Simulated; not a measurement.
# Ionic part of the dielectric constant of PrCl3, mode by mode

All numbers below come from an electronic-structure code, DFT PBE, scalar-relativistic, plane waves, PAW, and for the lanthanide a 4f-in-core norm-conserving potential. Cutoff 660 eV, 6×6×6 k-points (Γ-centred), fixed occupations. No spin polarisation. Phonons by linear response, acoustic sum rule imposed.

Space group R32 (No. 155), trigonal, a = 6.608 Å, c = 10.565 Å. Pr is surrounded by 6 Cl at 2.79 Å; around Cl lie 2 Pr at 2.79 Å.

The structure comes from a generated guess, relaxed at this level; another structure or a mixture of phases may lie lower.

The primitive cell has V = 133.17 Å³ and ε∞,zz = 3.451. Each polar mode adds Δε = (4.92064×10⁷/V)·S/ν² along z, with S its oscillator strength in e²/amu, ν in cm⁻¹ and V in Å³.

Question: From these modes, find each Δε and ε0,zz.
```csv
ν (cm⁻¹),S_zz (e²/amu)
76.14,0.0996
202.37,0.4001
```

Answer:
```
ν (cm⁻¹)    Δε
   76.14  6.35
  202.37  3.61
```

The sum is 9.96, so ε0,zz = 13.41; the run's tensor has 13.41.

Question: Where do the longitudinal modes lie for a wave vector along z?

Answer: At 101.24, 299.99 cm⁻¹. The Lyddane–Sachs–Teller product Π(ν_LO/ν_TO)² = 3.89 agrees with ε0/ε∞ = 3.89.

The lanthanide is trivalent by construction, without f bands, f moments or other valences.

Timing: the PBE phonon run behind this took 21 min of wall time on one thread of Intel Xeon at 2.5 GHz (Skylake/Cascade Lake), with a peak memory of 2.2 GiB. The command was `dft run input.yaml --threads 1 --pin off --max-ram 2560MiB --backend cpu --events-out ev --progress --plain --runs-dir out`. The host was shared, and the program was a development build.
